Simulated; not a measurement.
Method: DFT PBE, scalar-relativistic, plane waves, PAW. All cells share a 420 eV cutoff and Γ-centred k meshes spaced about 0.3 Å⁻¹ or finer (0.25 for metals, 2π included). Collinear spin where magnetic atoms keep a moment.

Relaxed structures of MoBr2, with energies over the first row. Coordination counts Br atoms around Mo (those within 1.25 times the shortest such distance or 1.15 times the sum of covalent radii).

| # | form | sites | V (Å³/atom) | coordination | ΔE (meV/atom) | moments |
| --- | --- | --- | --- | --- | --- | --- |
| 1 | C2/m | Mo 2a; Br 4i | 27.7 | Mo 6 | 0 | ferromagnetic moments up to 1.1 μB |
| 2 | cadmium chloride type, R-3m | Mo 3a; Br 6c | 29.0 | Mo 6 | 9 | ferromagnetic moments up to 1.5 μB |
| 3 | Cmmm | Mo 2b; Br 4h | 46.4 | Mo 4 | 113 | ferromagnetic moments up to 2.8 μB |

A further structure, relaxed alike (ferromagnetic moments up to 2.6 μB):

```
Mo Br
1.0
     3.78731    0.00000    0.00000
     0.00000    3.78731    0.00000
     0.00000    0.00000   15.81747
Mo Br
2 4
Direct
  0.00000 0.50000 0.50000
  0.50000 0.00000 0.00000
  0.00000 0.00000 0.88694
  0.00000 0.00000 0.38694
  0.00000 0.00000 0.11306
  0.00000 0.00000 0.61306
```

Question: Where does it fall in the ranking, and at what energy?

Answer: It is the highest, 139 meV/atom above row 1, with space group P4_2/mmc (No. 131) and 37.8 Å³/atom. Counting Br atoms around Mo, this cell has Mo 4 and row 1 has Mo 6. Around Mo lie 4 Br at 2.60 Å; Br is surrounded by 2 Mo at 2.60 Å.

For metals, differences of a few meV/atom aren't resolved. Weakly bound directions are ill-defined at this level, which has no dispersion term (C2/m, R-3m, Cmmm, P4_2/mmc), and this can change margins and order among such cells. Another magnetic order may lie lower. Cells relaxed within their symmetry can be saddle points.

Run times: 4 of the runs behind this (PBE cell relaxation; inputs of 3 to 6 atoms) needed 46 s to 4.1 min of wall time each, on one thread of Intel Xeon at 2.7 GHz. Launch command: `dft run input.yaml --threads 1 --pin off --max-ram 2560MiB --backend cpu --events-out ev --progress --plain --runs-dir out`. The hosts were shared, and the program was a development build.
